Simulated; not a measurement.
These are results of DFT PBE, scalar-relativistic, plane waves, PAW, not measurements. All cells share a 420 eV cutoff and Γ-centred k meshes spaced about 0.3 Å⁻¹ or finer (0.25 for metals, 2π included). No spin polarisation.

These are static total energies at zero pressure.

Two forms of Ga3O4 were relaxed alike.

A. Space group Fd-3m (No. 227), cubic, a = 8.612 Å. Ga on a site of symmetry -43m is surrounded by 4 O at 2.05 Å; around Ga on a site of symmetry -3m lie 6 O at 2.05 Å; O has 4 Ga at 2.05 Å.

B. Space group C2/m (No. 12), monoclinic, a = 11.478 Å, b = 3.024 Å, c = 5.133 Å, β = 114.2°. Ga on a site of symmetry m has 3 O at 1.94–1.96 Å and 3 O at 2.13–2.16 Å; Ga on a site of symmetry 2/m is surrounded by 2 O at 2.12 Å and 4 O at 2.36 Å; around O on its first site lie 2 Ga at 1.96 Å and 2 Ga at 2.12–2.13 Å; O on its second site has 1 Ga at 1.94 Å, 2 Ga at 2.16 Å and 2 Ga at 2.36 Å.

Question: Which would you expect to be lower, and how large is the difference?

Answer: A is lower, by 126 meV/atom. A has space group Fd-3m (No. 227), 11.4 Å³/atom and no gap on its mesh; B has space group C2/m (No. 12), 11.6 Å³/atom and no gap. Counting O atoms around Ga (those within 1.25 times the shortest such distance or 1.15 times the sum of covalent radii, 1.27 where that leaves under three; a plus sign parts nearer from farther groups; a slash parts the counts of unlike sites), A has Ga 4/6 and B has Ga 2+4/6. Both come from trial cells of a structure search.

In C2/m an odd number of electrons in the primitive cell allows no gap without spin; a larger cell or a magnetic state could open one. Trial moments fell under 0.15 μB along the way in Fd-3m and C2/m; another start might hold them. With atoms moved at random, A came back. B had no clear such test and can be a saddle point.

Wall time of the runs with 7 to 14 atoms in the input, where recorded: PBE single point (4 runs), 14 to 17 s each; PBE cell relaxation (2 runs), 27 s to 4.8 min each. They ran on one thread of Intel Xeon 6975P-C (Granite Rapids). Launch command: `dft run input.yaml --threads 1 --pin off --max-ram 2560MiB --backend cpu --events-out ev --progress --plain --runs-dir out`. This isn't a like-for-like benchmark. The hosts were shared, so the times are rough. The program was a development build.
